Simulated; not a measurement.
A relaxation of cell and atoms of Pb2HfO4 in the borrowed MnGa2Se4 type (No. 82) with a PAW code, at the level PBEsol. The start is a rough guess from atomic radii.

```yaml
crystal:
  lattice:
    - [-2.45975698, 2.45975698, 4.69091642]
    - [2.45975698, -2.45975698, 4.69091642]
    - [2.45975698, 2.45975698, -4.69091642]
  atoms:
    - { symbol: Hf, position: [0.75, 0.25, 0.5] }
    - { symbol: Pb, position: [0.25, 0.75, 0.5] }
    - { symbol: Pb, position: [0.0, 0.0, 0.0] }
    - { symbol: O, position: [0.36351951, 0.3821744, 0.51271809] }
    - { symbol: O, position: [0.14919858, 0.63648049, 0.01865489] }
    - { symbol: O, position: [0.6178256, 0.13054369, 0.98134511] }
    - { symbol: O, position: [0.86945631, 0.85080142, 0.48728191] }
kpoints:
  mp_grid: { grid: [6, 6, 6] }
hamiltonian:
  xc: pbesol
scf:
  occupations: { method: fermi_dirac, width: 0.03 }
relax:
  f_tol: 0.01
  cell: {}
  max_steps: 120
```

The trajectory has 18 recorded frames, each with positions in Å and forces in eV/Å. Some frames, the last among them, repeat a geometry solved again on a basis re-selected at its cell; pressure is positive in compression.

Step 1: energy 0.0 meV/atom from step 1, largest force component 4.987 eV/Å, pressure +18.92 GPa
```xyz
7
Lattice="-2.4598 2.4598 4.6909 2.4598 -2.4598 4.6909 2.4598 2.4598 -4.6909" Properties=species:S:1:pos:R:3:forces:R:3 pbc="T T T"
Hf    0.0000    2.4598    2.3455    0.0000    0.0000    0.0000
Pb    2.4598    0.0000    2.3455    0.0000    0.0000    0.0000
Pb    0.0000    0.0000    0.0000    0.0000    0.0000    0.0000
O     1.3070    1.2153    1.0929   -1.8753    4.9865    1.8178
O     1.2445   -1.1527    3.5980   -4.9865   -1.8753   -1.8178
O     1.2153    3.6125   -1.0929    4.9865    1.8753   -1.8178
O     1.1527    1.2445    5.7838    1.8753   -4.9865    1.8178
```

Step 2: energy -625.0 meV/atom from step 1, largest force component 2.692 eV/Å, pressure +8.76 GPa
```xyz
7
Lattice="-2.5147 2.5147 4.7927 2.5147 -2.5147 4.7927 2.5147 2.5147 -4.7927" Properties=species:S:1:pos:R:3:forces:R:3 pbc="T T T"
Hf    0.0000    2.5147    2.3963    0.0000    0.0000    0.0000
Pb    2.5147    0.0000    2.3963    0.0000    0.0000    0.0000
Pb    0.0000    0.0000    0.0000    0.0000    0.0000    0.0000
O     1.2495    1.3990    1.2041   -1.5957    2.6923    1.5267
O     1.1157   -1.2652    3.5886   -2.6923   -1.5957   -1.5267
O     1.3990    3.7799   -1.2041    2.6923    1.5957   -1.5267
O     1.2652    1.1157    5.9968    1.5957   -2.6923    1.5267
```

Step 3: energy -796.7 meV/atom from step 1, largest force component 1.088 eV/Å, pressure +13.63 GPa
```xyz
7
Lattice="-2.5515 2.5515 4.8237 2.5515 -2.5515 4.8237 2.5515 2.5515 -4.8237" Properties=species:S:1:pos:R:3:forces:R:3 pbc="T T T"
Hf    0.0000    2.5515    2.4119    0.0000    0.0000    0.0000
Pb    2.5515    0.0000    2.4119    0.0000    0.0000    0.0000
Pb    0.0000    0.0000    0.0000    0.0000    0.0000    0.0000
O     1.1494    1.5358    1.3262    1.0875   -0.8743   -1.0425
O     1.0158   -1.4022    3.4975    0.8743    1.0875    1.0425
O     1.5358    3.9537   -1.3262   -0.8743   -1.0875    1.0425
O     1.4022    1.0158    6.1500   -1.0875    0.8743   -1.0425
```

Step 4: energy -884.3 meV/atom from step 1, largest force component 0.403 eV/Å, pressure -0.65 GPa
```xyz
7
Lattice="-2.6541 2.6541 5.0568 2.6541 -2.6541 5.0568 2.6541 2.6541 -5.0568" Properties=species:S:1:pos:R:3:forces:R:3 pbc="T T T"
Hf    0.0000    2.6541    2.5284    0.0000    0.0000    0.0000
Pb    2.6541    0.0000    2.5284    0.0000    0.0000    0.0000
Pb    0.0000    0.0000    0.0000    0.0000    0.0000    0.0000
O     1.1484    1.4961    1.4269   -0.4027    0.2418    0.3111
O     1.1580   -1.5057    3.6300   -0.2418   -0.4027   -0.3111
O     1.4961    4.1597   -1.4269    0.2418    0.4027   -0.3111
O     1.5057    1.1580    6.4837    0.4027   -0.2418    0.3111
```

Step 5: energy -891.6 meV/atom from step 1, largest force component 0.096 eV/Å, pressure -1.02 GPa
```xyz
7
Lattice="-2.6598 2.6598 5.2080 2.6598 -2.6598 5.2080 2.6598 2.6598 -5.2080" Properties=species:S:1:pos:R:3:forces:R:3 pbc="T T T"
Hf    0.0000    2.6598    2.6040    0.0000    0.0000    0.0000
Pb    2.6598    0.0000    2.6040    0.0000    0.0000    0.0000
Pb    0.0000    0.0000    0.0000    0.0000    0.0000    0.0000
O     1.0960    1.4673    1.5169   -0.0959   -0.0887   -0.0159
O     1.1924   -1.5638    3.6911    0.0887   -0.0959    0.0159
O     1.4673    4.2236   -1.5169   -0.0887    0.0959    0.0159
O     1.5638    1.1924    6.7249    0.0959    0.0887   -0.0159
```

Step 6: energy -893.3 meV/atom from step 1, largest force component 0.051 eV/Å, pressure +0.18 GPa
```xyz
7
Lattice="-2.6385 2.6385 5.2777 2.6385 -2.6385 5.2777 2.6385 2.6385 -5.2777" Properties=species:S:1:pos:R:3:forces:R:3 pbc="T T T"
Hf    0.0000    2.6385    2.6388    0.0000    0.0000    0.0000
Pb    2.6385    0.0000    2.6388    0.0000    0.0000    0.0000
Pb    0.0000    0.0000    0.0000    0.0000    0.0000    0.0000
O     1.0599    1.4226    1.5471   -0.0107    0.0515    0.0092
O     1.2159   -1.5786    3.7306   -0.0515   -0.0107   -0.0092
O     1.4226    4.2171   -1.5471    0.0515    0.0107   -0.0092
O     1.5786    1.2159    6.8248    0.0107   -0.0515    0.0092
```

Task: Estimate where the relaxation ends.

Result:
Step 7: energy -893.4 meV/atom from step 1, largest force component 0.003 eV/Å, pressure +0.02 GPa
```xyz
7
Lattice="-2.6441 2.6441 5.2575 2.6441 -2.6441 5.2575 2.6441 2.6441 -5.2575" Properties=species:S:1:pos:R:3:forces:R:3 pbc="T T T"
Hf    0.0000    2.6441    2.6287    0.0000    0.0000    0.0000
Pb    2.6441    0.0000    2.6287    0.0000    0.0000    0.0000
Pb    0.0000    0.0000    0.0000    0.0000    0.0000    0.0000
O     1.0659    1.4331    1.5384    0.0000    0.0030   -0.0013
O     1.2110   -1.5781    3.7191   -0.0030    0.0000    0.0013
O     1.4331    4.2222   -1.5384    0.0030    0.0000    0.0013
O     1.5781    1.2110    6.7959    0.0000   -0.0030   -0.0013
```

Step 8: energy -939.9 meV/atom from step 1, largest force component 0.006 eV/Å, pressure +2.76 GPa
```xyz
7
Lattice="-2.6441 2.6441 5.2575 2.6441 -2.6441 5.2575 2.6441 2.6441 -5.2575" Properties=species:S:1:pos:R:3:forces:R:3 pbc="T T T"
Hf    0.0000    2.6441    2.6287    0.0000    0.0000    0.0000
Pb    2.6441    0.0000    2.6287    0.0000    0.0000    0.0000
Pb    0.0000    0.0000    0.0000    0.0000    0.0000    0.0000
O     1.0659    1.4331    1.5384    0.0006    0.0032   -0.0055
O     1.2110   -1.5781    3.7191   -0.0032    0.0006    0.0055
O     1.4331    4.2222   -1.5384    0.0032   -0.0006    0.0055
O     1.5781    1.2110    6.7959   -0.0006   -0.0032   -0.0055
```

Step 9: energy -952.2 meV/atom from step 1, largest force component 0.048 eV/Å, pressure +0.48 GPa
```xyz
7
Lattice="-2.6601 2.6601 5.4895 2.6601 -2.6601 5.4895 2.6601 2.6601 -5.4895" Properties=species:S:1:pos:R:3:forces:R:3 pbc="T T T"
Hf    0.0000    2.6601    2.7448    0.0000    0.0000    0.0000
Pb    2.6601    0.0000    2.7448    0.0000    0.0000    0.0000
Pb    0.0000    0.0000    0.0000    0.0000    0.0000    0.0000
O     1.0081    1.3839    1.6593   -0.0477    0.0250   -0.0349
O     1.2762   -1.6520    3.8302   -0.0250   -0.0477    0.0349
O     1.3839    4.3120   -1.6593    0.0250    0.0477    0.0349
O     1.6520    1.2762    7.1488    0.0477   -0.0250   -0.0349
```

Step 10: energy -951.7 meV/atom from step 1, largest force component 0.009 eV/Å, pressure -0.47 GPa
```xyz
7
Lattice="-2.6505 2.6505 5.6537 2.6505 -2.6505 5.6537 2.6505 2.6505 -5.6537" Properties=species:S:1:pos:R:3:forces:R:3 pbc="T T T"
Hf    0.0000    2.6505    2.8268    0.0000    0.0000    0.0000
Pb    2.6505    0.0000    2.8268    0.0000    0.0000    0.0000
Pb    0.0000    0.0000    0.0000    0.0000    0.0000    0.0000
O     0.9687    1.3576    1.7219    0.0049   -0.0092    0.0012
O     1.2929   -1.6817    3.9318    0.0092    0.0049   -0.0012
O     1.3576    4.3322   -1.7219   -0.0092   -0.0049   -0.0012
O     1.6817    1.2929    7.3756   -0.0049    0.0092    0.0012
```

Step 11: energy -952.9 meV/atom from step 1, largest force component 0.004 eV/Å, pressure -0.05 GPa
```xyz
7
Lattice="-2.6491 2.6491 5.6076 2.6491 -2.6491 5.6076 2.6491 2.6491 -5.6076" Properties=species:S:1:pos:R:3:forces:R:3 pbc="T T T"
Hf    0.0000    2.6491    2.8038    0.0000    0.0000    0.0000
Pb    2.6491    0.0000    2.8038    0.0000    0.0000    0.0000
Pb    0.0000    0.0000    0.0000    0.0000    0.0000    0.0000
O     0.9801    1.3649    1.7010   -0.0004   -0.0041    0.0012
O     1.2841   -1.6690    3.9067    0.0041   -0.0004   -0.0012
O     1.3649    4.3181   -1.7010   -0.0041    0.0004   -0.0012
O     1.6690    1.2841    7.3086    0.0004    0.0041    0.0012
```

Step 12: energy -952.9 meV/atom from step 1, largest force component 0.002 eV/Å, pressure 0.00 GPa
```xyz
7
Lattice="-2.6474 2.6474 5.6133 2.6474 -2.6474 5.6133 2.6474 2.6474 -5.6133" Properties=species:S:1:pos:R:3:forces:R:3 pbc="T T T"
Hf    0.0000    2.6474    2.8066    0.0000    0.0000    0.0000
Pb    2.6474    0.0000    2.8066    0.0000    0.0000    0.0000
Pb    0.0000    0.0000    0.0000    0.0000    0.0000    0.0000
O     0.9780    1.3622    1.7036    0.0017    0.0013   -0.0019
O     1.2852   -1.6694    3.9097   -0.0013    0.0017    0.0019
O     1.3622    4.3168   -1.7036    0.0013   -0.0017    0.0019
O     1.6694    1.2852    7.3168   -0.0017   -0.0013   -0.0019
```

Step 13: energy -958.9 meV/atom from step 1, largest force component 0.003 eV/Å, pressure +0.14 GPa
```xyz
7
Lattice="-2.6474 2.6474 5.6133 2.6474 -2.6474 5.6133 2.6474 2.6474 -5.6133" Properties=species:S:1:pos:R:3:forces:R:3 pbc="T T T"
Hf    0.0000    2.6474    2.8066    0.0000    0.0000    0.0000
Pb    2.6474    0.0000    2.8066    0.0000    0.0000    0.0000
Pb    0.0000    0.0000    0.0000    0.0000    0.0000    0.0000
O     0.9780    1.3622    1.7036    0.0029    0.0006   -0.0026
O     1.2852   -1.6694    3.9097   -0.0006    0.0029    0.0026
O     1.3622    4.3168   -1.7036    0.0006   -0.0029    0.0026
O     1.6694    1.2852    7.3168   -0.0029   -0.0006   -0.0026
```

Step 14: energy -959.3 meV/atom from step 1, largest force component 0.003 eV/Å, pressure +0.02 GPa
```xyz
7
Lattice="-2.6379 2.6379 5.6684 2.6379 -2.6379 5.6684 2.6379 2.6379 -5.6684" Properties=species:S:1:pos:R:3:forces:R:3 pbc="T T T"
Hf    0.0000    2.6379    2.8342    0.0000    0.0000    0.0000
Pb    2.6379    0.0000    2.8342    0.0000    0.0000    0.0000
Pb    0.0000    0.0000    0.0000    0.0000    0.0000    0.0000
O     0.9696    1.3532    1.7222   -0.0033    0.0000    0.0021
O     1.2847   -1.6683    3.9461    0.0000   -0.0033   -0.0021
O     1.3532    4.3062   -1.7222    0.0000    0.0033   -0.0021
O     1.6683    1.2847    7.3906    0.0033    0.0000    0.0021
```

Step 15: energy -959.3 meV/atom from step 1, largest force component 0.001 eV/Å, pressure 0.00 GPa
```xyz
7
Lattice="-2.6347 2.6347 5.6888 2.6347 -2.6347 5.6888 2.6347 2.6347 -5.6888" Properties=species:S:1:pos:R:3:forces:R:3 pbc="T T T"
Hf    0.0000    2.6347    2.8444    0.0000    0.0000    0.0000
Pb    2.6347    0.0000    2.8444    0.0000    0.0000    0.0000
Pb    0.0000    0.0000    0.0000    0.0000    0.0000    0.0000
O     0.9653    1.3488    1.7301   -0.0006   -0.0002   -0.0012
O     1.2859   -1.6694    3.9587    0.0002   -0.0006    0.0012
O     1.3488    4.3041   -1.7301   -0.0002    0.0006    0.0012
O     1.6694    1.2859    7.4189    0.0006    0.0002   -0.0012
```

Step 16: energy -959.5 meV/atom from step 1, largest force component 0.001 eV/Å, pressure +0.01 GPa
```xyz
7
Lattice="-2.6347 2.6347 5.6888 2.6347 -2.6347 5.6888 2.6347 2.6347 -5.6888" Properties=species:S:1:pos:R:3:forces:R:3 pbc="T T T"
Hf    0.0000    2.6347    2.8444    0.0000    0.0000    0.0000
Pb    2.6347    0.0000    2.8444    0.0000    0.0000    0.0000
Pb    0.0000    0.0000    0.0000    0.0000    0.0000    0.0000
O     0.9653    1.3488    1.7301   -0.0005   -0.0002   -0.0012
O     1.2859   -1.6694    3.9587    0.0002   -0.0005    0.0012
O     1.3488    4.3041   -1.7301   -0.0002    0.0005    0.0012
O     1.6694    1.2859    7.4189    0.0005    0.0002   -0.0012
```

Step 17: energy -959.5 meV/atom from step 1, largest force component 0.000 eV/Å, pressure 0.00 GPa
```xyz
7
Lattice="-2.6329 2.6329 5.6979 2.6329 -2.6329 5.6979 2.6329 2.6329 -5.6979" Properties=species:S:1:pos:R:3:forces:R:3 pbc="T T T"
Hf    0.0000    2.6329    2.8489    0.0000    0.0000    0.0000
Pb    2.6329    0.0000    2.8489    0.0000    0.0000    0.0000
Pb    0.0000    0.0000    0.0000    0.0000    0.0000    0.0000
O     0.9636    1.3471    1.7330    0.0002    0.0000    0.0004
O     1.2857   -1.6692    3.9648    0.0000    0.0002   -0.0004
O     1.3471    4.3021   -1.7330    0.0000   -0.0002   -0.0004
O     1.6692    1.2857    7.4309   -0.0002    0.0000    0.0004
```

Step 18: energy -959.5 meV/atom from step 1, largest force component 0.000 eV/Å, pressure 0.00 GPa
```xyz
7
Lattice="-2.6329 2.6329 5.6979 2.6329 -2.6329 5.6979 2.6329 2.6329 -5.6979" Properties=species:S:1:pos:R:3:forces:R:3 pbc="T T T"
Hf    0.0000    2.6329    2.8489    0.0000    0.0000    0.0000
Pb    2.6329    0.0000    2.8489    0.0000    0.0000    0.0000
Pb    0.0000    0.0000    0.0000    0.0000    0.0000    0.0000
O     0.9636    1.3471    1.7330    0.0002    0.0000    0.0004
O     1.2857   -1.6692    3.9648    0.0000    0.0002   -0.0004
O     1.3471    4.3021   -1.7330    0.0000   -0.0002   -0.0004
O     1.6692    1.2857    7.4309   -0.0002    0.0000    0.0004
```

The walk took 14 steps, besides SCFs solved again on a fresh basis, and changed the volume by +39.2 %. The last SCF, on a fresh basis, lies 960 meV an atom below the first. At the end: space group I-4 (No. 82), tetragonal; conventional cell a = 5.266 Å, c = 11.396 Å, 22.57 Å³ an atom. Hf is surrounded by 4 O at 1.96 Å; Pb is surrounded by 4 O at 2.42 Å; Pb is surrounded by 4 O at 2.40 Å; O is surrounded by 1 Hf at 1.96 Å and 2 Pb at 2.40–2.42 Å.

Command: `dft run input.yaml --threads 4 --pin off --max-ram 4608MiB --backend cpu --events-out ev --progress --plain --runs-dir out`. Wall time 2.1 min on 4 threads of Arm Neoverse V1 (shared host); peak host memory 0.63 GiB.

Computed, not measured; no magnetism was allowed, and whether the structure is a known phase isn't checked.
